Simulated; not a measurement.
# HfSi: which structure wins at one pressure

Aim: bring HfSi in several structures (rocksalt, CsCl, zincblende, anti NiAs, wurtzite) to one pressure and rank them by enthalpy. The pressure is set by scaling the first phase. The runs shown use LAPW. Companion runs by PAW are cited.

Method: DFT, PBE, all-electron LAPW, scalar-relativistic.

## (1) Starting point

Symmetry: Fm-3m, No. 225, cubic system. The conventional cell has a = 5.213 Å, b = 5.213 Å, c = 5.213 Å, α = 90.00°, β = 90.00°, γ = 90.00°. Around Hf (site symmetry m-3m) lie 6 Si at 2.61 Å. Si (site symmetry m-3m) has 6 Hf at 2.61 Å as nearest neighbours.

As a file:

```cif
data_structure
_symmetry_space_group_name_H-M 'Fm-3m'
_symmetry_Int_Tables_number 225
_cell_length_a 5.2132
_cell_length_b 5.2132
_cell_length_c 5.2132
_cell_angle_alpha 90.000
_cell_angle_beta 90.000
_cell_angle_gamma 90.000
_cell_volume 141.68
loop_
_atom_site_label
_atom_site_type_symbol
_atom_site_symmetry_multiplicity
_atom_site_Wyckoff_symbol
_atom_site_fract_x
_atom_site_fract_y
_atom_site_fract_z
_atom_site_occupancy
Hf1 Hf 4 a 0.00000 0.00000 0.00000 1
Si1 Si 4 b 0.50000 0.00000 0.00000 1
```

The file gives the conventional cell by its symmetry; the runs use the cell typed in the input.

Atoms are numbered in the order of the input: Hf1, Si2.

## (2) Rocksalt relaxed under pressure, LAPW

input.yaml

```yaml
crystal:
  lattice:
    - [0.0, 2.6066115932, 2.6066115932]
    - [2.6066115932, 0.0, 2.6066115932]
    - [2.6066115932, 2.6066115932, 0.0]
  atoms:
    - { symbol: Hf, position: [0.0, 0.0, 0.0] }
    - { symbol: Si, position: [0.5, 0.5, 0.5] }
kpoints:
  mp_grid: { grid: [13, 13, 13] }
scf:
  occupations: { method: fermi_dirac, width: 0.1 }
hamiltonian:
  xc: pbe
  pseudopotentials: { kind: all_electron, lapw: { basis_error: 0.0005 } }
output:
  forces: true
  stress: true
  eigenvalues: true
relax:
  f_tol: 0.005
  max_steps: 12
  cell: { p_target: 11.0, stress_tol: 0.03 }
```

Started as:

```console
> dft run input.yaml --threads 2 --pin off --max-ram 5120MiB --backend cpu --events-out ev --progress --plain --runs-dir out
```

Output, cut to the lines that bear on the results:

```text
[...]
LAPW: plane waves up to 8.773 Å⁻¹, error target 5.0e-4 eV per atom; small_component_spin mean_spin; Si in spheres of 1.103 Å, 12 of its electrons in bands, Dirac shells []; Hf in spheres of 1.426 Å, 42 of its electrons in bands, Dirac shells []
[...]
Pseudopotentials: kind: all_electron
Pseudopotential: Hf, LAPW, valence charge 42, Koelling and Harmon's equation, gaussian nucleus
Pseudopotential: Si, LAPW, valence charge 12, Koelling and Harmon's equation, gaussian nucleus
Functional definition: PBE
[...]
Crystal: 2 atoms, lattice volume = 35.421 Å³
Basis set: ecut = 293.25183567002756 eV, 411 PW (Γ), exchange–correlation at level 2
Bands: 33, of which v1, the nominal top of the filled ones, is band 27 counted from 1 (26 counted from 0)
Symmetry: 48 space group operations
Space group: Fm-3m (ITA 225), of the structure as read, at distance tolerance 3.3e-5 Å
k-points: 84 of 2197
[...]
SCF iter   1: F=—  HF=-418143.826836 eV  |F-HF|=—  |Δ(HF+E_count)|=         —  Δρ=3.55e-2  dr2=6.73e-1  ethr=1.24e-3  ⟨swp⟩=2.0  Hψ=17076  notcnv=0
[...]
the basis was enlarged: its passes take 266.2 KiB over the memory plan, 2 of 2 planned eigensolver slots
[...]
relax step   1: F+E_penalty+E_count = -418143.55066566 eV  Δ(F+E_penalty+E_count) = +0.000e0 eV  max|allowed force component| = 5.456e-30 eV/Å  Δτ_max = 0.0000 Å  P = +10.971 GPa  Ω = 35.421 Å³  (10 SCF iters, accepted)
[...]
relax step   2: F+E_penalty+E_count = -418143.55066566 eV  Δ(F+E_penalty+E_count) = -9.313e-10 eV  max|allowed force component| = 8.546e-30 eV/Å  Δτ_max = 0.0000 Å  P = +10.971 GPa  Ω = 35.421 Å³  stress off target by 2.93e-2 GPa  SCF on the basis re-selected at this cell (its energy is [...]
SCF converged after 2 iterations
Free energy (F): -418143.550666 eV
[...]
E sigma→0 (E₀):  -418143.541564 eV
Entropy (-TS):   -0.018203 eV (-9.101 meV/atom)
Fermi energy:    17.345931 eV
[...]
--- Forces (eV/Å), atoms counted from 1 ---
  atom   1  Hf    -0.00000000     0.00000000    -0.00000000
  atom   2  Si     0.00000000    -0.00000000    -0.00000000
[...]
--- Stress (GPa, compression-positive) ---
       10.970746      -0.000000       0.000000
       -0.000000      10.970746       0.000000
        0.000000       0.000000      10.970746
  P = ⅓ Tr σ = 10.9707 GPa (109.707 kbar)
--- Band table (eV; the first three rows and the last of 84) ---
[...]
--- Relaxed structure (1 steps of the walk, 1 accepted, 1 SCFs on fresh bases) ---
  F+E_penalty+E_count = -418143.55066566 eV   max|allowed force component| = 8.546e-30 eV/Å   (the final SCF, on the basis selected at the relaxed cell)
  cell:  # Å, volume = 35.4208 Å³
    - [0.0, 2.6066115932, 2.6066115932]
    - [2.6066115932, 0.0, 2.6066115932]
    - [2.6066115932, 2.6066115932, 0.0]
  atoms:
    - { symbol: Hf, position: [0.0, 0.0, 0.0] }
    - { symbol: Si, position: [0.49999999999999994, 0.49999999999999994, 0.49999999999999994] }
```

It took 20 s on 2 threads of Arm Neoverse V2, shared host; peak memory 0.51 GiB.

Step by step:

```csv
step,energy from step 1 (eV/cell),largest force component (eV/Å),pressure (GPa),volume (Å³)
1,0.0000,0.0000,10.97,35.42
2,0.0000,0.0000,10.97,35.42
```

Step 1 is the start. Step 2 repeats the geometry before on a plane-wave basis chosen anew for that cell, so the energy can jump there without any move; the table keeps such jumps.

| input's cell | before | after | change |
| --- | --- | --- | --- |
| a (Å) | 3.686 | 3.686 | +0.0 % |
| b (Å) | 3.686 | 3.686 | +0.0 % |
| c (Å) | 3.686 | 3.686 | +0.0 % |
| volume (Å³/atom) | 17.71 | 17.71 | +0.0 % |

Read from it: pressure 10.97 GPa; no gap.

## (3) CsCl relaxed under pressure, LAPW

input.yaml, as its differences from that of step 2:

```diff
@@ -2,5 +2,5 @@
   lattice:
-    - [0.0, 2.6066115932, 2.6066115932]
-    - [2.6066115932, 0.0, 2.6066115932]
-    - [2.6066115932, 2.6066115932, 0.0]
+    - [3.2064070065, 0.0, 0.0]
+    - [0.0, 3.2064070065, 0.0]
+    - [0.0, 0.0, 3.2064070065]
   atoms:
```

Started as:

```console
> dft run input.yaml --threads 2 --pin off --max-ram 5120MiB --backend cpu --events-out ev --progress --plain --runs-dir out
```

Output, cut to the lines that bear on the results:

```text
[...]
LAPW: plane waves up to 8.055 Å⁻¹, error target 5.0e-4 eV per atom; small_component_spin mean_spin; Si in spheres of 1.169 Å, 12 of its electrons in bands, Dirac shells []; Hf in spheres of 1.524 Å, 36 of its electrons in bands, Dirac shells []
[...]
Pseudopotentials: kind: all_electron
Pseudopotential: Hf, LAPW, valence charge 36, Koelling and Harmon's equation, gaussian nucleus
Pseudopotential: Si, LAPW, valence charge 12, Koelling and Harmon's equation, gaussian nucleus
Functional definition: PBE
[...]
Crystal: 2 atoms, lattice volume = 32.965 Å³
Basis set: ecut = 247.19474618426707 eV, 257 PW (Γ), exchange–correlation at level 2
Bands: 29, of which v1, the nominal top of the filled ones, is band 24 counted from 1 (23 counted from 0)
Symmetry: 48 space group operations
Space group: Pm-3m (ITA 221), of the structure as read, at distance tolerance 3.2e-5 Å
k-points: 84 of 2197
[...]
Free energy (F): -418142.956434 eV
[...]
E sigma→0 (E₀):  -418142.919200 eV
Entropy (-TS):   -0.074468 eV (-37.234 meV/atom)
Fermi energy:    19.203781 eV
[...]
--- Forces (eV/Å), atoms counted from 1 ---
  atom   1  Hf     0.00000000    -0.00000000     0.00000000
  atom   2  Si     0.00000000     0.00000000     0.00000000
[...]
--- Stress (GPa, compression-positive) ---
       11.020010       0.000000       0.000000
        0.000000      11.020010       0.000000
        0.000000       0.000000      11.020010
  P = ⅓ Tr σ = 11.0200 GPa (110.200 kbar)
--- Band table (eV; the first three rows and the last of 84) ---
[...]
--- Relaxed structure (1 steps of the walk, 1 accepted, 1 SCFs on fresh bases) ---
  F+E_penalty+E_count = -418142.95643364 eV   max|allowed force component| = 7.889e-31 eV/Å   (the final SCF, on the basis selected at the relaxed cell)
  cell:  # Å, volume = 32.9652 Å³
    - [3.2064070065, 0.0, 0.0]
    - [0.0, 3.2064070065, 0.0]
    - [0.0, 0.0, 3.2064070065]
  atoms:
    - { symbol: Hf, position: [0.0, 0.0, 0.0] }
    - { symbol: Si, position: [0.5, 0.5, 0.5] }
```

Run time: 15 s. Hardware: 2 threads of Arm Neoverse V2, shared host; peak memory 0.45 GiB.

Step by step:

```csv
step,energy from step 1 (eV/cell),largest force component (eV/Å),pressure (GPa),volume (Å³)
1,0.0000,0.0000,11.02,32.97
2,0.0000,0.0000,11.02,32.97
```

Step 1 is the start. Step 2 repeats the geometry before on a plane-wave basis chosen anew for that cell, so the energy can jump there without any move; the table keeps such jumps.

| input's cell | before | after | change |
| --- | --- | --- | --- |
| a (Å) | 3.206 | 3.206 | +0.0 % |
| b (Å) | 3.206 | 3.206 | +0.0 % |
| c (Å) | 3.206 | 3.206 | +0.0 % |
| volume (Å³/atom) | 16.48 | 16.48 | +0.0 % |

This run gives: pressure 11.02 GPa; no gap.

## (4) Zincblende relaxed under pressure, LAPW

input.yaml

```yaml
crystal:
  lattice:
    - [0.0, 2.8936757278, 2.8936757278]
    - [2.8936757278, 0.0, 2.8936757278]
    - [2.8936757278, 2.8936757278, 0.0]
  atoms:
    - { symbol: Hf, position: [0.0, 0.0, 0.0] }
    - { symbol: Si, position: [0.25, 0.25, 0.25] }
kpoints:
  mp_grid: { grid: [11, 11, 11] }
scf:
  occupations: { method: fermi_dirac, width: 0.1 }
hamiltonian:
  xc: pbe
  pseudopotentials: { kind: all_electron, lapw: { basis_error: 0.0005 } }
output:
  forces: true
  stress: true
  eigenvalues: true
relax:
  f_tol: 0.005
  max_steps: 12
  cell: { p_target: 11.0, stress_tol: 0.03 }
```

Started as:

```console
> dft run input.yaml --threads 2 --pin off --max-ram 5120MiB --backend cpu --events-out ev --progress --plain --runs-dir out
```

Output, cut to the lines that bear on the results:

```text
[...]
LAPW: plane waves up to 9.243 Å⁻¹, error target 5.0e-4 eV per atom; small_component_spin mean_spin; Si in spheres of 1.062 Å, 12 of its electrons in bands, Dirac shells []; Hf in spheres of 1.369 Å, 42 of its electrons in bands, Dirac shells []
[...]
Pseudopotentials: kind: all_electron
Pseudopotential: Hf, LAPW, valence charge 42, Koelling and Harmon's equation, gaussian nucleus
Pseudopotential: Si, LAPW, valence charge 12, Koelling and Harmon's equation, gaussian nucleus
Functional definition: PBE
[...]
Crystal: 2 atoms, lattice volume = 48.460 Å³
Basis set: ecut = 325.48588823516354 eV, 645 PW (Γ), exchange–correlation at level 2
Bands: 33, of which v1, the nominal top of the filled ones, is band 27 counted from 1 (26 counted from 0)
Symmetry: 24 space group operations
Space group: F-43m (ITA 216), of the structure as read, at distance tolerance 3.6e-5 Å
[...]
  atom   1  Hf    -0.00000000    -0.00000000    -0.00000000
  atom   2  Si     0.00000000     0.00000000     0.00000000
[...]
--- Stress (GPa, compression-positive) ---
       11.018231       0.000000       0.000000
        0.000000      11.018231       0.000000
        0.000000       0.000000      11.018231
  P = ⅓ Tr σ = 11.0182 GPa (110.182 kbar)
--- Band table (eV; the first three rows and the last of 56) ---
[...]
--- Relaxed structure (2 steps of the walk, 2 accepted, 1 SCFs on fresh bases) ---
  F+E_penalty+E_count = -418141.28558434 eV   max|allowed force component| = 2.452e-16 eV/Å   (the final SCF, on the basis selected at the relaxed cell)
  cell:  # Å, volume = 48.4317 Å³
    - [3.3119918213821335e-34, 2.8931200137956377, 2.8931200137956377]
    - [2.8931200137956377, 2.5986397367767505e-33, 2.8931200137956377]
    - [2.8931200137956377, 2.8931200137956377, 3.0317463595728756e-33]
  atoms:
    - { symbol: Hf, position: [-6.489260969145261e-34, 6.0455508174088336e-34, 6.378333431211155e-34] }
    - { symbol: Si, position: [0.25, 0.25, 0.25] }
```

It took 35 s on 2 threads of Arm Neoverse V2, shared host; peak memory 0.45 GiB.

The steps of the relaxation:

```csv
step,energy from step 1 (eV/cell),largest force component (eV/Å),pressure (GPa),volume (Å³)
1,0.0000,0.0000,10.96,48.46
2,0.0019,0.0000,11.02,48.43
3,0.0019,0.0000,11.02,48.43
```

Step 1 is the start. Step 3 repeats the geometry before on a plane-wave basis chosen anew for that cell, so the energy can jump there without any move; the table keeps such jumps.

| input's cell | before | after | change |
| --- | --- | --- | --- |
| a (Å) | 4.092 | 4.091 | -0.0 % |
| b (Å) | 4.092 | 4.091 | -0.0 % |
| c (Å) | 4.092 | 4.091 | -0.0 % |
| volume (Å³/atom) | 24.23 | 24.22 | -0.1 % |

Read from it: pressure 11.02 GPa; no gap.

## (5) Anti NiAs at the cell that PAW relaxed, LAPW

input.yaml

```yaml
crystal:
  lattice:
    - [3.9310835777, 0.0, 0.0]
    - [-1.9655417888, 3.4044182427, 0.0]
    - [0.0, 0.0, 5.2278379793]
  atoms:
    - { symbol: Si, position: [0.0, 0.0, 0.0] }
    - { symbol: Si, position: [0.0, 0.0, 0.5] }
    - { symbol: Hf, position: [0.3333333333, 0.6666666667, 0.25] }
    - { symbol: Hf, position: [0.6666666667, 0.3333333333, 0.75] }
kpoints:
  mp_grid: { grid: [10, 10, 6] }
scf:
  occupations: { method: fermi_dirac, width: 0.1 }
hamiltonian:
  xc: pbe
  pseudopotentials: { kind: all_electron, lapw: { basis_error: 0.0005 } }
output:
  forces: true
  stress: true
  eigenvalues: true
  populations: true
```

Started as:

```console
> dft run input.yaml --threads 2 --pin off --max-ram 5120MiB --backend cpu --events-out ev --progress --plain --runs-dir out
```

Output, cut to the lines that bear on the results:

```text
Si: projections on atomic orbitals take those of the free atom 1s2 2s2 2p6 3s2 3p2, of charge +0.00 (hamiltonian.pseudopotentials.projection_atoms)
Hf: projections on atomic orbitals take those of the free atom 1s2 2s2 2p6 3s2 3p6 3d10 4s2 4p6 4d10 4f14 5s2 5p6 5d2 6s2, of charge +0.00 (hamiltonian.pseudopotentials.projection_atoms)
LAPW: plane waves up to 8.367 Å⁻¹, error target 5.0e-4 eV per atom; small_component_spin mean_spin; Si in spheres of 1.140 Å, 12 of its electrons in bands, Dirac shells []; Hf in spheres of 1.479 Å, 42 of its electrons in bands, Dirac shells []
[...]
Pseudopotentials: kind: all_electron
Pseudopotential: Si, LAPW, valence charge 12, Koelling and Harmon's equation, gaussian nucleus
Pseudopotential: Hf, LAPW, valence charge 42, Koelling and Harmon's equation, gaussian nucleus
Functional definition: PBE
[...]
Crystal: 4 atoms, lattice volume = 69.964 Å³
[...]
SCF converged after 9 iterations
Free energy (F): -836287.483705 eV
[...]
E sigma→0 (E₀):  -836287.473631 eV
Entropy (-TS):   -0.020149 eV (-5.037 meV/atom)
Fermi energy:    17.761533 eV
[...]
--- Forces (eV/Å), atoms counted from 1 ---
  atom   1  Si    -0.00000000    -0.00000000     0.00000000
  atom   2  Si     0.00000000    -0.00000000    -0.00000000
  atom   3  Hf     0.00000000    -0.00000000     0.00000000
  atom   4  Hf    -0.00000000     0.00000000    -0.00000000
[...]
--- Stress (GPa, compression-positive) ---
       10.990477       0.000000      -0.000000
       -0.000000      10.990477       0.000000
       -0.000000       0.000000      10.950458
  P = ⅓ Tr σ = 10.9771 GPa (109.771 kbar)
--- Band table (eV; the first three rows and the last of 56) ---
[...]
--- Löwdin populations: 4 sites ---
  site symbol       q [e]
     0     Si     14.1918
     1     Si     14.1918
     2     Hf     71.7294
     3     Hf     71.7294
  spilling = 0.000917 (of n_electrons = 172.000000)
```

Run time: 34 s. Hardware: 2 threads of Arm Neoverse V2, shared host; peak memory 0.75 GiB.

This run gives: pressure 10.98 GPa; no gap.

## (6) Wurtzite at the cell that PAW relaxed, LAPW

input.yaml

```yaml
crystal:
  lattice:
    - [4.4217436102, 0.0, 0.0]
    - [-2.2108718051, 3.8293422954, 0.0]
    - [0.0, 0.0, 5.104043651]
  atoms:
    - { symbol: Hf, position: [0.3333333333, 0.6666666667, -0.0619997789] }
    - { symbol: Hf, position: [0.6666666667, 0.3333333333, 0.4380002211] }
    - { symbol: Si, position: [0.3333333333, 0.6666666667, 0.4379997789] }
    - { symbol: Si, position: [0.6666666667, 0.3333333333, 0.9379997789] }
kpoints:
  mp_grid: { grid: [9, 9, 5] }
scf:
  occupations: { method: fermi_dirac, width: 0.1 }
hamiltonian:
  xc: pbe
  pseudopotentials: { kind: all_electron, lapw: { basis_error: 0.0005 } }
output:
  forces: true
  stress: true
  eigenvalues: true
  populations: true
```

Started as:

```console
> dft run input.yaml --threads 2 --pin off --max-ram 5120MiB --backend cpu --events-out ev --progress --plain --runs-dir out
```

Output, cut to the lines that bear on the results:

```text
Warning: the atoms were moved onto the symmetric positions of the space group found under crystal.symmetry.tolerance 1.0e-5 (fractional; no operation is sought that the atoms, as they stand in a round, miss by more than twice it, and no atom is moved by as much as it), and the run uses [...]
Hf: projections on atomic orbitals take those of the free atom 1s2 2s2 2p6 3s2 3p6 3d10 4s2 4p6 4d10 4f14 5s2 5p6 5d2 6s2, of charge +0.00 (hamiltonian.pseudopotentials.projection_atoms)
Si: projections on atomic orbitals take those of the free atom 1s2 2s2 2p6 3s2 3p2, of charge +0.00 (hamiltonian.pseudopotentials.projection_atoms)
LAPW: plane waves up to 8.662 Å⁻¹, error target 5.0e-4 eV per atom; small_component_spin mean_spin; Si in spheres of 1.113 Å, 12 of its electrons in bands, Dirac shells []; Hf in spheres of 1.439 Å, 42 of its electrons in bands, Dirac shells []
[...]
Pseudopotentials: kind: all_electron
Pseudopotential: Hf, LAPW, valence charge 42, Koelling and Harmon's equation, gaussian nucleus
[...]
SCF iter  11: F=-836285.355040 eV  HF=-836285.355040 eV  |F-HF|=6.40e-8  |Δ(HF+E_count)|=   1.01e-7  Δρ=7.46e-6  dr2=4.69e-8  ethr=3.34e-10  ⟨swp⟩=2.9  Hψ=6891  notcnv=0
[...]
SCF converged after 11 iterations
Free energy (F): -836285.355040 eV
[...]
E sigma→0 (E₀):  -836285.342610 eV
Entropy (-TS):   -0.024861 eV (-6.215 meV/atom)
Fermi energy:    13.054080 eV
[...]
--- Forces (eV/Å), atoms counted from 1 ---
  atom   1  Hf     0.00000000    -0.00000000     0.00000000
  atom   2  Hf     0.00000000     0.00000000     0.00000000
  atom   3  Si    -0.00000000    -0.00000000     0.00000000
  atom   4  Si     0.00000000     0.00000000     0.00000000
[...]
--- Stress (GPa, compression-positive) ---
       10.978991       0.000000       0.000000
       -0.000000      10.978991       0.000000
        0.000000       0.000000      10.974122
  P = ⅓ Tr σ = 10.9774 GPa (109.774 kbar)
--- Band table (eV; the first three rows and the last of 36) ---
[...]
--- Löwdin populations: 4 sites ---
  site symbol       q [e]
     0     Hf     71.5556
     1     Hf     71.5556
     2     Si     14.3870
     3     Si     14.3870
  spilling = 0.000667 (of n_electrons = 172.000000)
```

Wall time 31 s (2 threads of Arm Neoverse V2, shared host); peak memory 0.65 GiB.

This run gives: pressure 10.98 GPa; no gap.

## (7) All runs together

The PAW rows are taken from companion runs at the same settings.

Enthalpy per atom, H = F + pV at p = 11 GPa, from each method's lowest phase:

```
             method       start  space group, start → end  volume (Å³/atom)  pressure (GPa)  enthalpy (meV/atom)
               LAPW    rocksalt             Fm-3m → Fm-3m            17.710            11.0                110.7
               LAPW        CsCl             Pm-3m → Pm-3m            16.483            11.0                323.5
               LAPW  zincblende             F-43m → F-43m            24.216            11.0               1689.8
LAPW, at PAW's cell   anti NiAs                  P6_3/mmc            17.491            11.0                  0.0
LAPW, at PAW's cell    wurtzite                  P6_3/mmc            21.606            11.0                814.7
                PAW    rocksalt             Fm-3m → Fm-3m            17.710            11.0                111.0
                PAW        CsCl             Pm-3m → Pm-3m            16.483            11.0                322.5
                PAW  zincblende             F-43m → F-43m            24.230            11.0               1691.1
                PAW   anti NiAs       P6_3/mmc → P6_3/mmc            17.491            11.0                  0.0
                PAW    wurtzite         P6_3mc → P6_3/mmc            21.606            11.0                815.5
```

## (8) Results

```
     quantity                                     value
     pressure                                    11 GPa
lowest (LAPW)  anti NiAs, 110.7 meV/atom under rocksalt
 lowest (PAW)  anti NiAs, 111.0 meV/atom under rocksalt
```

What this shows: By LAPW the order is anti NiAs < rocksalt < CsCl < wurtzite < zincblende. By PAW the order is anti NiAs < rocksalt < CsCl < wurtzite < zincblende. Some starts changed symmetry on relaxing: wurtzite ended as P6_3/mmc. The methods agree on the lowest phase. Only these structures were tried, with electrons smeared by 0.1 eV and without vibrations, so the true ground state may be another. The k meshes differ between phases and weren't tested, which can move differences by some meV. Spin-orbit coupling is left out, though the cell holds Hf; in elements this heavy it can shift bands and gaps by tenths of an eV.
